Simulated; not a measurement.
An input:

```yaml
crystal:
  lattice:
    - [-3.092517318, 3.092517318, 3.092517318]
    - [3.092517318, -3.092517318, 3.092517318]
    - [3.092517318, 3.092517318, -3.092517318]
  atoms:
    - { symbol: Cs, position: [0.0, 0.0, 0.0] }
hamiltonian:
  xc: r2scan
  pseudopotentials:
    kind: paw
    paw:
      Cs: "pseudopotentials/Cs.paw"
basis:
  ecutwfc: 500
  fft_grid_basis: typed
kpoints:
  mp_grid: { grid: [12, 12, 12], shift: [0, 0, 0] }
magnetization:
  spin_polarized: false
scf:
  occupations: { method: fermi_dirac, width: 0.1 }
output:
  stress: true
```

Terminal output

```
Engine: dft, x86_64-unknown-linux-gnu
Pseudopotentials: kind: paw
Pseudopotential: Cs, paw, valence charge 9, recommended cutoff 500 eV (meta_gga) 
Functional definition: r2SCAN
  parameter k0 = 0.174
  parameter k1 = 0.065
  parameter a1 = 4.9479
  exchange = r2scan_x(k0 = k0, k1 = k1, a1 = a1)
  correlation = r2scan_c
Crystal: 1 atoms, lattice volume = 118.303 Å³
Basis set: ecut = 500 eV, 3043 PW (Γ), exchange–correlation on 160×160×160 points (64 copies of the dense FFT grid, shifted against one another)
Bands: 9, of which v1, the nominal top of the filled ones, is band 5 counted from 1 (4 counted from 0)
Symmetry: 48 space group operations
Space group: Im-3m (ITA 229), of the structure as read, at distance tolerance 4.9e-5 Å
k-points: 72 of 1728
Non-local potential: Cs, projectors of the file, l = 0: 3, l = 1: 2, l = 2: 2, l = 3: 2
PAW form: soft (Blöchl's): semilocal exchange-correlation on the pseudo side does not see the compensation charge
PAW frozen core: Cs, regenerated for the run's functional (the file was generated under x = pbe(κ = 0.804, μ = 0.2195149727645171), c = pbe(β = 0.06672455060314922))
PAW one-centre angular grid: Cs, 302 points (default); XC on 160 Gauss nodes
Initial density: superposition of atomic densities (neutral atoms: chi_scale 0, normalization atom), corrected by the library's trained network
Initial wavefunctions: pseudopotential atomic-orbital guess
Functional: x = r2scan, c = r2scan; τ floored in thin density (d = 2e-4 eV/Å³)
SCF iter   1: F=—  HF=-5685.941096 eV  |F-HF|=—  |Δ(HF+E_count)|=         —  Δρ=2.08e-3  dr2=5.00e-3  dr2_τ=1.54e-4  ethr=1.77e-3  ⟨swp⟩=6.1  Hψ=5513  notcnv=0
SCF iter   2: F=—  HF=-5685.941947 eV  |F-HF|=—  |Δ(HF+E_count)|=   8.51e-4  Δρ=1.08e-3  dr2=1.33e-3  dr2_τ=8.64e-5  ethr=5.55e-5  ⟨swp⟩=2.1  Hψ=1871  notcnv=0
SCF iter   3: F=—  HF=-5685.942477 eV  |F-HF|=—  |Δ(HF+E_count)|=   5.30e-4  Δρ=2.03e-4  dr2=8.55e-5  dr2_τ=7.13e-6  ethr=1.47e-5  ⟨swp⟩=2.0  Hψ=1204  notcnv=0
SCF iter   4: F=—  HF=-5685.942556 eV  |F-HF|=—  |Δ(HF+E_count)|=   7.93e-5  Δρ=5.85e-5  dr2=1.01e-5  dr2_τ=2.93e-7  ethr=9.50e-7  ⟨swp⟩=2.0  Hψ=977  notcnv=0
SCF iter   5: F=—  HF=-5685.942567 eV  |F-HF|=—  |Δ(HF+E_count)|=   1.04e-5  Δρ=8.42e-6  dr2=2.74e-7  dr2_τ=3.16e-9  ethr=1.13e-7  ⟨swp⟩=2.0  Hψ=929  notcnv=0
SCF iter   6: F=-5685.942566 eV  HF=-5685.942566 eV  |F-HF|=2.93e-8  |Δ(HF+E_count)|=   2.63e-7  Δρ=2.08e-6  dr2=5.02e-9  dr2_τ=2.14e-10  ethr=1.11e-9  ⟨swp⟩=4.9  Hψ=2082  notcnv=0
SCF 1 converged in 6 iterations: F = -5685.942566 eV  dr2 = 5.02e-9
SCF converged after 6 iterations
Free energy (F): -5685.942566 eV
Harris-Foulkes:  -5685.942566 eV  (|F-HF|=2.93e-8)
Internal energy: -5685.903820 eV  (E = F + TS)
E sigma→0 (E₀):  -5685.923193 eV
Entropy (-TS):   -0.038746 eV (-38.746 meV/atom)
Fermi energy:    2.198153 eV
--- Per-component energies (eV) ---
  E_band       = -97.857203
  E_kinetic    = 140.839990
  E_local      = -398.109368  (includes V_loc(G=0)·N_el)
  E_nonlocal   = 29.277071
  E_hartree    = 139.378560
  E_xc         = -160.888642
  E_vxc        = -135.614962  (∫ρ·V_xc dr)
  E_paw        = -5093.308738  (= ΣΔE_a)
  E_vpaw       = -19.799058  (= ΣTr[D̂ρ^β])
  E_aug_tail   = -0.000000  (compensation charges beyond the density's cutoff)
  E_vtau       = 6.791707  (kinetic-family band-sum trace: ∫τ·v_τ [+ j·A + Jᵃ·Aᵃ] dr)
  E_ewald      = -343.142572
  E_core_change = 0.049879  (= ΣΔE_core)
  E_smearing   = -0.038746  (= −TS)
  E_closure    = 0.000000  (closes the sum)
  Σ components = -5685.942566   (vs F -5685.942566, Δ=0.00e0)
--- Stress (GPa, compression-positive) ---
        0.080316      -0.000000       0.000000
       -0.000000       0.080316       0.000000
        0.000000       0.000000       0.080316
  P = ⅓ Tr σ = 0.0803 GPa (0.803 kbar)
```

Timing: the r2SCAN equation of state behind this needed 13 s on one thread (processor not recorded). The program was a development build.
